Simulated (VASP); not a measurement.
Runs of VASP 6.6.1 on CeS. The structure is cubic, space group F-43m (No. 216). The conventional cell has a = 6.250 Å, b = 6.250 Å, c = 6.250 Å, α = 90.00°, β = 90.00°, γ = 90.00°. Ce (site symmetry -43m) is surrounded by 4 S at 2.71 Å. S (site symmetry -43m) has 4 Ce at 2.71 Å as nearest neighbours. The cell comes from a database or a generator and needn't be the stable form of this composition.

```csv
spin,U,fixed moment (μB),gap on the mesh (eV),pressure (GPa),moment (μB)
"collinear, ferromagnetic start",Ce f U = 4 eV,-,none,5.5,1.31
"non-collinear, random start, SOC",Ce f U = 3 eV,-,-,5.1,1.50
"collinear, random start",Ce f U = 3 eV,-,none,5.1,1.31
"collinear, ferromagnetic start",Ce f U = 3 eV,-,none,(a),1.31
"collinear, ferromagnetic start",Ce f U = 3 eV,3,-,6.4,3.00
```

Alike in all rows: task single point; level PBE+U; potentials or basis VASP PAW PBE potentials, release 64 (Ce, S); cell as given; k mesh 5 × 5 × 5; cutoff (eV) 520; smearing gaussian 0.05 eV.

**Question.** Estimate the missing entries.

**Answer.** (a) 5.0.

Caveats: the magnetic or orbital state may not be the lowest; spin-orbit coupling is left out, which moves the levels of the heavy elements (some runs); the moment is held away from its start (some runs); the total moment is fixed, so each spin has its own Fermi level (some runs).

A k mesh can miss the band edges, and rows without SOC leave out spin-orbit coupling on Ce.

A gap of «none» marks a metal or a gap under the smearing width.

Wall times with 2 atoms in the input: PBE+U single point (4 runs), 34 to 65 s each; PBE+U single point with spin-orbit coupling, 19 min. They ran on one MPI rank of Intel Xeon Platinum 8559C (Emerald Rapids). Launch command of the longest: `mpirun -np 1 vasp_ncl > vasp.out`. The times give a sense of scale, and aren't a controlled comparison. The hosts were shared with other jobs.
